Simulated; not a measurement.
CsAgF6, a known structure type with other elements, at an estimated volume

```xyz
8
Lattice="3.8060 2.1974 2.6474 -3.8060 2.1974 2.6474 0.0000 -4.3947 2.6474" Properties=species:S:1:pos:R:3 pbc="T T T"
Cs    0.0000    0.0000    3.9711
F    -0.2778    2.8544    4.2570
F    -2.3331   -1.6678    4.2570
F     2.6109   -1.1866    4.2570
F     0.2778   -2.8544    3.6851
F     2.3331    1.6678    3.6851
F    -2.6109    1.1866    3.6851
Ag    0.0000    0.0000    0.0000
```

Level: r2SCAN, no spin polarisation; 500 eV; 5×5×5 Γ-centred mesh; fermi-dirac occupations (width 0.0445 eV); the program, fixed geometry.

Question: Which atom feels the largest force, and which way?

Answer: The largest is on F3 (and as large on other atoms): 0.37 eV/Å, components (0.01, -0.07, -0.36). It makes 120° with the line to a nearest neighbour, Ag8 at 1.88 Å.

Question: What is the formation energy?

Answer: -1.51 eV an atom against the elements' usual phases (free molecules for gases, crystals otherwise, with no correction for O₂ or N₂), so it is bound against them; other compounds may still compete. Relaxing would lower it.

Question: Which orbitals make up the band edges?

Answer: Within 0.7 eV of the edges, the states project mainly on F p (89 %) below the gap and on F p (62 %) and Ag d (35 %) above it.

Question: How is the charge shared?

Answer: Bader charges in e: Cs +0.99, Ag +2.04, F -0.50. In the mean Ag gives up most and F takes most.

Question: Is there a gap, and of what kind?

Answer: The gap is 2.15 eV, direct at the points sampled.

Question: What does the stress say?

Answer: The pressure is 2.8 GPa (compression positive), so with the atoms held at these fractions the cell would first expand.

Question: What do density and ELF say about some of the short contacts?

Answer: F–Ag at 1.88 Å: least valence density 0.99 e/Å³ and ELF 0.24 there. Cs–F at 2.88 Å: least valence density 0.12 e/Å³ and ELF 0.04 there, a closed-shell (ionic or weak) contact. Both are smooth PAW fields, read partly inside the augmentation spheres.

Origin: a known structure type with other elements, at an estimated volume, so it need not be a known compound.

Cost: the run behind this (8 atoms in its input) took 83 s of wall time on one thread (processor not recorded). The program was a development build.
